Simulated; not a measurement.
Computed with an electronic-structure code, DFT PBE, scalar-relativistic, plane waves, PAW. All cells share a 420 eV cutoff and Γ-centred k meshes spaced at most about 0.3 Å⁻¹ (about 0.25 or finer for metals, 2π included). No spin polarisation.

All energies are static (0 K, no zero-point motion).

Question: Which of these relaxed structures of Sc₃C is the lowest in energy?
1.

```cif
data_structure
_symmetry_space_group_name_H-M 'Pm-3m'
_symmetry_Int_Tables_number 221
_cell_length_a 4.0137
_cell_length_b 4.0137
_cell_length_c 4.0137
_cell_angle_alpha 90.000
_cell_angle_beta 90.000
_cell_angle_gamma 90.000
_cell_volume 64.66
loop_
_atom_site_label
_atom_site_type_symbol
_atom_site_symmetry_multiplicity
_atom_site_Wyckoff_symbol
_atom_site_fract_x
_atom_site_fract_y
_atom_site_fract_z
_atom_site_occupancy
Sc1 Sc 3 c 0.00000 0.50000 0.50000 1
C1 C 1 a 0.00000 0.00000 0.00000 1
```

2.

```cif
data_structure
_symmetry_space_group_name_H-M 'P6_3/mmc'
_symmetry_Int_Tables_number 194
_cell_length_a 8.4320
_cell_length_b 8.4320
_cell_length_c 3.0358
_cell_angle_alpha 90.000
_cell_angle_beta 90.000
_cell_angle_gamma 120.000
_cell_volume 186.92
loop_
_atom_site_label
_atom_site_type_symbol
_atom_site_symmetry_multiplicity
_atom_site_Wyckoff_symbol
_atom_site_fract_x
_atom_site_fract_y
_atom_site_fract_z
_atom_site_occupancy
Sc1 Sc 6 h 0.78243 0.56486 0.25000 1
C1 C 2 c 0.33333 0.66667 0.25000 1
```

3.

```cif
data_structure
_symmetry_space_group_name_H-M 'P-6m2'
_symmetry_Int_Tables_number 187
_cell_length_a 3.3086
_cell_length_b 3.3086
_cell_length_c 8.1954
_cell_angle_alpha 90.000
_cell_angle_beta 90.000
_cell_angle_gamma 120.000
_cell_volume 77.69
loop_
_atom_site_label
_atom_site_type_symbol
_atom_site_symmetry_multiplicity
_atom_site_Wyckoff_symbol
_atom_site_fract_x
_atom_site_fract_y
_atom_site_fract_z
_atom_site_occupancy
Sc1 Sc 1 e 0.66667 0.33333 0.00000 1
Sc2 Sc 2 g 0.00000 0.00000 0.66049 1
C1 C 1 f 0.66667 0.33333 0.50000 1
```

4.

```cif
data_structure
_symmetry_space_group_name_H-M 'I4/mmm'
_symmetry_Int_Tables_number 139
_cell_length_a 3.8095
_cell_length_b 3.8095
_cell_length_c 9.3379
_cell_angle_alpha 90.000
_cell_angle_beta 90.000
_cell_angle_gamma 90.000
_cell_volume 135.51
loop_
_atom_site_label
_atom_site_type_symbol
_atom_site_symmetry_multiplicity
_atom_site_Wyckoff_symbol
_atom_site_fract_x
_atom_site_fract_y
_atom_site_fract_z
_atom_site_occupancy
Sc1 Sc 2 b 0.50000 0.50000 0.00000 1
Sc2 Sc 4 d 0.50000 0.00000 0.25000 1
C1 C 2 a 0.00000 0.00000 0.00000 1
```

Answer: 3. The next of these, cell 2, lies 292 meV/atom higher. Forms: cell 3 P-6m2; cell 2 P6_3/mmc; cell 4 TiAl3 (D0_22) type, I4/mmm; cell 1 Cu3Au (L1_2) type, Pm-3m. Counting Sc atoms around C (those within 1.25 times the shortest such distance or 1.15 times the sum of covalent radii; a plus sign parts nearer from farther groups): cell 3 has C 6; cell 2 has C 6; cell 4 has C 4+8; cell 1 has C 12. All come from invented guesses.

For metals, differences of a few meV/atom aren't resolved. Cells relaxed within their symmetry can be saddle points. Some candidate types were left out of the draw beforehand, so a known form may be missing.
